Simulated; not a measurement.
# fluorite-structured ThS₂

Method: PBE, scalar-relativistic; no spin polarisation; PAW, 420 eV, Γ-centred 10×10×10 mesh, 0.05 eV Gaussian smearing. The datasets are the program's generated set soft_2.

```cif
data_structure
_symmetry_space_group_name_H-M 'P 1'
_symmetry_Int_Tables_number 1
_cell_length_a 4.7212
_cell_length_b 4.7212
_cell_length_c 4.7212
_cell_angle_alpha 60.000
_cell_angle_beta 60.000
_cell_angle_gamma 60.000
_cell_volume 74.41
loop_
_atom_site_label
_atom_site_type_symbol
_atom_site_fract_x
_atom_site_fract_y
_atom_site_fract_z
_atom_site_occupancy
Th1 Th 0.00000 0.00000 0.00000 1
S1 S 0.25000 0.25000 0.25000 1
S2 S 0.75000 0.75000 0.75000 1
```

This is a trial structure; measured cells of the compound in the Crystallography Open Database are in space group Pnma.

The geometry was relaxed with PBE and stays fixed; the gap of the first row includes a band path, the others are on their meshes. A negative pressure means that the level wants a smaller cell.

```
                       level            k-mesh  gap (eV)  P (GPa)  f electrons (Löwdin)  rough cost (core-min)
                         PBE          10×10×10      2.55      0.0                  0.73                      –
                      r²SCAN  10×10×10, 500 eV      2.94      0.1                  0.69                    0.4
PBE with spin–orbit coupling          10×10×10      2.55     -0.1                  0.71                    0.8
                       HSE06             4×4×4      3.36     -0.9                  0.60                    1.3
                         LDA          10×10×10      2.35     -5.1                  0.74                   0.17
```

(1) Give the gap and the pressure for PBEsol (10×10×10).

Answer:

(1) Gap 2.42 eV, pressure -3.4 GPa; cost roughly 11 core-seconds.

**Reading the ladder.**

To first order a pressure P at this geometry moves the equilibrium volume by ΔV/V ≈ P/B0, with B0 = 89 GPa from PBE's equation of state: PBEsol −3.41/88.8 = −3.8 %, about 23.9 Å³/atom; LDA −5.08/88.8 = −5.7 %, about 23.4 Å³/atom; HSE06 −0.92/88.8 = −1.0 %, about 24.5 Å³/atom (from 24.80). These are estimates, not relaxations.

The pressures rise from LDA over PBEsol to PBE. The gradient terms favour an uneven density and so weaken the binding; PBEsol's are smaller than PBE's, and LDA has none.

Spin–orbit coupling leaves the gap on the mesh nearly as it is, so the states at the edges carry little orbital momentum on heavy atoms, or both edges shift alike.

HSE06 widens the gap from 2.56 to 3.36 eV (meshes differ): its quarter of short-range exact exchange removes part of the self-interaction that holds occupied states too high in PBE.

Kohn–Sham gaps of semilocal functionals lie under measured ones, often by a third or more.

The hybrid's mesh is coarser. The hybrid's pressure is less tightly converged. Pressures are a third of the stress tensor's trace; costs are rough, on shared cores.

Hardware used for the timed runs behind this: 2 threads of Intel Xeon 6975P-C (Granite Rapids). The hosts were shared, and the program was a development build.
